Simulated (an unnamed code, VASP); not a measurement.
## One calculation of Ta2Si, two programs

The input INCAR:

```
SYSTEM = Ta2Si
  ALGO = Fast
  EDIFF = 1E-6
  ENCUT = 520
  GGA = PE
  ISIF = 2
  ISMEAR = 0
  LASPH = .TRUE.
  LCHARG = .FALSE.
  LREAL = .FALSE.
  LWAVE = .FALSE.
  NBANDS = 35
  NELM = 100
  PREC = Accurate
  SIGMA = 0.1
```

The input KPOINTS:

```
k-points
0
G
  4 4 4
  0 0 0
```

The input POSCAR:

```
Ta2Si
1.0
    0.0000000000      3.6438186815      3.6438186815
    3.6438186815      0.0000000000      3.6438186815
    3.6438186815      3.6438186815      0.0000000000
Ta Si
4 2
Direct
    0.6250000000      0.6250000000      0.6250000000
    0.1250000000      0.6250000000      0.6250000000
    0.6250000000      0.6250000000      0.1250000000
    0.6250000000      0.1250000000      0.6250000000
    0.0000000000      0.0000000000      0.0000000000
    0.2500000000      0.2500000000      0.2500000000
```

Input for the unnamed code:

```yaml
crystal:
  lattice:
    - [0.0, 3.6438186815, 3.6438186815]
    - [3.6438186815, 0.0, 3.6438186815]
    - [3.6438186815, 3.6438186815, 0.0]
  atoms:
    - { symbol: Ta, position: [0.625, 0.625, 0.625] }
    - { symbol: Ta, position: [0.125, 0.625, 0.625] }
    - { symbol: Ta, position: [0.625, 0.625, 0.125] }
    - { symbol: Ta, position: [0.625, 0.125, 0.625] }
    - { symbol: Si, position: [0.0, 0.0, 0.0] }
    - { symbol: Si, position: [0.25, 0.25, 0.25] }
basis:
  ecutwfc: 420
kpoints:
  mp_grid: { grid: [4, 4, 4] }
hamiltonian:
  xc: pbe
scf:
  occupations: { method: gaussian, width: 0.1 }
  lower_state_search: "off"
output:
  forces: true
  stress: true
  eigenvalues: true
```

Alike in both runs: task single point; functional PBE; k mesh 4 × 4 × 4; occupations gaussian, width 0.1 eV; no spin polarisation.

|  | VASP | unnamed code |
| --- | --- | --- |
| version | VASP 6.6.1 | unnamed code |
| potentials or method | VASP PAW PBE potentials, release 64 (Ta_pv, Si) | scalar-relativistic, plane waves, PAW |
| plane-wave cutoff (eV) | 520 | 420 |
| valence electrons in the cell | 52 | 60 |

|  | VASP | unnamed code | unnamed code less VASP |
| --- | --- | --- | --- |
| gap on the k mesh at the Fermi level (eV) | none | none | - |
| pressure (GPa) | 26.9 | 26.4 | -0.49 |

A gap of «none» marks a metal or a gap that the smearing closes. The functional is the same, so the differences come from potentials, cutoffs and numerics. The two sets of potentials don't hold the same shells in valence.

Caveats: the k mesh is coarse (spacing up to 0.37 Å⁻¹), so the values aren't converged; so large a pressure means that the cell lies far from this level's equilibrium, or that cutoff or potentials fall short (VASP). The runs have no spin-orbit coupling, so splittings on Ta are missing.

Cost of the runs:

|  | unnamed code | VASP |
| --- | --- | --- |
| wall time | 2.2 s | not given |
| run on | 1 thread | 1 core |
| processor | Arm Neoverse V1 | Intel Xeon 6975P-C (Granite Rapids) |
| launch command | `dft run input.yaml --threads 1 --pin off --max-ram 2560MiB --backend cpu --events-out ev --progress --plain --runs-dir out` | `mpirun -np 1 vasp_std > vasp.out` |

Each time is that of a single run on a shared host, so it is rough. A time includes anything else that the run computed. The unnamed code was a development build. These times show the scale of the cost.
